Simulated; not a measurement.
# Gd6N, before and after

A trial structure of Gd6N was built thus: species swapped into a database cell of MoCl6 (P-31m, No. 162), with N on the Mo sites and Gd on the Cl sites. Lengths were set from tabulated atomic sizes, so they are only a guess.

start.xyz

```xyz
7
Lattice="6.0075 0.0000 0.0000 -3.0037 5.2026 0.0000 0.0000 0.0000 5.5135" Properties=species:S:1:pos:R:3 pbc="T T T"
Gd    0.9120    1.5795    1.4682
Gd   -2.0918    3.6231    1.4682
Gd    4.1835    0.0000    1.4682
Gd   -0.9120    1.5795    4.0454
Gd    1.8239    0.0000    4.0454
Gd    2.0918    3.6231    4.0454
N     0.0000    0.0000    2.7568
```

These are results of DFT PBE, scalar-relativistic, plane waves, PAW, not measurements. Cutoff 420 eV, Gaussian smearing, Γ-centred meshes. Cell and atoms relax first on a coarse mesh, the cell is then made exact in the group found at 0.06 to 0.08 Å, and last on a converged mesh; the steps can't lower the symmetry of their start. Collinear spin, starting moments Gd 7.0 (×6) μB.

end.xyz

```xyz
7
Lattice="6.3263 0.0000 0.0000 -3.1632 5.4787 0.0000 0.0000 0.0000 5.8682" Properties=species:S:1:pos:R:3 pbc="T T T"
Gd    1.0005    1.7330    1.5259
Gd   -2.1626    3.7458    1.5259
Gd    4.3253    0.0000    1.5259
Gd   -1.0005    1.7330    4.3423
Gd    2.0010    0.0000    4.3423
Gd    2.1626    3.7458    4.3423
N     0.0000    0.0000    2.9341
```

The symmetry stays P-31m (No. 162). The volume per atom grows by 18.0 %, from 24.6 to 29.1 Å³. The shortest distance goes from 2.23 Å (Gd–N) to 2.45 Å (Gd–N).

| Property | Result |
| --- | --- |
| Volume per atom | 29.06 Å³ |
| Density | 7.82 g/cm³ |
| Energy over the elements | −0.40 eV/atom |
| Gap on the 6×6×6 mesh of the 7-atom cell | 0 eV (a metal) |
| Net moment per atom | 6.62 μB |
| Moment by site | Gd 7.0 (×6) μB |

Energies over the elements count from the elements' standard structures at the same level (N₂ as a molecule), with no fitted energy shifts.

The last run used collinear spin and Gaussian smearing of 0.10 eV. The 4f shell of Gd is treated without a Hubbard U, which places its levels poorly. Another magnetic order may lie lower. Symmetry constrained the relaxation, so the result can be a saddle point. Another cell of the same search, in P-3m1, lies 12 meV/atom lower, so this cell isn't the stable form at this level. Site moments count only spheres around the atoms; the net moment includes the space between them.

Timing: 3 of the runs behind this (PBE cell relaxation; inputs of 7 atoms) took 2.4 to 11 min of wall time each, on one thread of Intel Xeon Platinum 8259CL (Skylake/Cascade Lake). Launch command: `dft run input.yaml --threads 1 --pin off --max-ram 2560MiB --backend cpu --events-out ev --progress --plain --runs-dir out`. The hosts were shared, and the program was a development build.
